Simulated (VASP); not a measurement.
Wanted: the native input for a VASP 6.6.1 run.

| Item | Value |
| --- | --- |
| Task | electric field gradients |
| Functional | r2SCAN |
| Potentials or basis | VASP PAW PBE potentials, release 64 (B) |
| Cutoff | 520 eV |
| k mesh | 18 × 18 × 18 |
| Occupations | fermi-dirac, width 0.08 eV |
| Spin | no spin polarisation |
| Dipole correction | no |
| Further INCAR settings | ALGO = Normal; EDIFF = 1e-08; NBANDS = 8 |

Crystal: B.

```
CELL_PARAMETERS angstrom
-1.16898 1.16898 1.16898
1.16898 -1.16898 1.16898
1.16898 1.16898 -1.16898
ATOMIC_POSITIONS crystal
B 0.00000 0.00000 0.00000
```

This isn't the form of B at room conditions, which is rhombohedral.

The cell isn't the ideal one: functional r2scan, volume scaled by 1.04, PAW files.

The input as run:

POSCAR

```
B
1.0
   -1.1689838174      1.1689838174      1.1689838174
    1.1689838174     -1.1689838174      1.1689838174
    1.1689838174      1.1689838174     -1.1689838174
B
1
Direct
    0.0000000000      0.0000000000      0.0000000000
```

INCAR.step1

```
  PREC = Accurate
  ENCUT = 520
  ISMEAR = -1
  SIGMA = 0.08
  LREAL = F
  LASPH = T
  NELM = 100
  NBANDS = 8
  GGA = PE
  ALGO = Normal
  EDIFF = 1E-4
  LWAVE = T
  LCHARG = F
```

INCAR.step2

```
  PREC = Accurate
  ENCUT = 520
  EDIFF = 1E-8
  ISMEAR = -1
  SIGMA = 0.08
  LREAL = F
  LASPH = T
  NELM = 100
  ALGO = Normal
  ISIF = 2
  LWAVE = F
  LCHARG = F
  METAGGA = R2SCAN
  LMIXTAU = T
  LEFG = T
  NBANDS = 8
  ISTART = 1
```

KPOINTS

```
regular mesh
0
Gamma
  18 18 18
```

Potentials or basis: VASP PAW PBE potentials, release 64 (B).

Command:

```sh
$ cat potpaw_PBE.64/B/POTCAR > POTCAR
$ cp INCAR.step1 INCAR
$ mpirun -np 1 vasp_std > vasp.out
$ cp INCAR.step2 INCAR
$ mpirun -np 1 vasp_std > vasp.out
```

Results of the run:

* Pressure: -12.0 GPa
* Band gap on the k mesh: none (metal or under the smearing width)

Caveat: the PAW data sets were made with another functional, which shifts forces and pressure a little.

Wall time 21 s on 1 thread of Intel(R) Xeon(R) 6975P-C (Granite Rapids), with other jobs on the host, peak memory 0.11 GiB.
